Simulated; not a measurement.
Structure: an ordered 8-atom cell of In2SbN on the zincblende lattice (R3m), at its r2SCAN minimum. The symmetry is R3m (No. 160, trigonal); a = 3.987 Å, c = 41.983 Å in the conventional setting, 24.08 Å³ an atom. N has 4 In at 2.12–2.37 Å; N has 4 In at 2.17–2.35 Å; Sb has 4 In at 2.73–2.94 Å; Sb has 4 In at 2.75–2.78 Å; In has 4 N at 2.17–2.37 Å; In has 3 N at 2.35 Å and 1 Sb at 2.94 Å; In has 4 Sb at 2.73–2.78 Å; In has 1 N at 2.12 Å and 3 Sb at 2.75 Å.

The questions ask for values computed with an electronic-structure code on this geometry. (Calculated; non-magnetic; the phase may be known or hypothetical.)

Given (8×8×8 mesh): PBE gives no gap: the lowest nominally empty band dips 0.75 eV below the top of the last filled one (its bottom at Γ–S₀ (0.37 of the way from Γ), the top at T), so the cell is a metal or semimetal at this level.

Question: What does PBE+SOC give for the gap (8×8×8 mesh)?

Answer: PBE+SOC gives no gap: the lowest nominally empty band dips 0.88 eV below the top of the last filled one (its bottom at Γ–S₀ (0.37 of the way from Γ), the top at Γ), so the cell is a metal or semimetal at this level.

Question: What does r2SCAN give for the gap (8×8×8 mesh)?

Answer: With r2SCAN the bands overlap by 0.70 eV (counted from 1, band 46 peaks at T and band 47 bottoms out at Γ–S₀ (0.37 of the way from Γ)): no gap.

Question: What do these levels agree on?

Answer: No level opens a gap, but no hybrid is among them, and semilocal functionals can close a real gap.

Only the levels marked +SOC include spin-orbit coupling.

Where an edge lies off the special points, it is a point of the mesh or the k point where a search put PBE's edge or least direct gap, reused for the other functionals, whose own edges may lie a little apart.

Cost: 5 timed runs behind this (inputs of 8 atoms) needed 25 s to 2.7 min of wall time each (median 1.8 min), on 4 threads of Intel Xeon Platinum 8259CL (Skylake/Cascade Lake). Of these: PBE band structure, 25 s; r2SCAN single point, 35 s; r2SCAN relaxation, 1.8 min; PBE relaxation, 2.7 min. Launch command: `dft run input.yaml --threads 4 --pin off --max-ram 6451MiB --backend cpu --events-out ev --progress --plain --runs-dir out`. Each time covers all that its run computed. The hosts were shared, so the times are rough. The program was a development build.
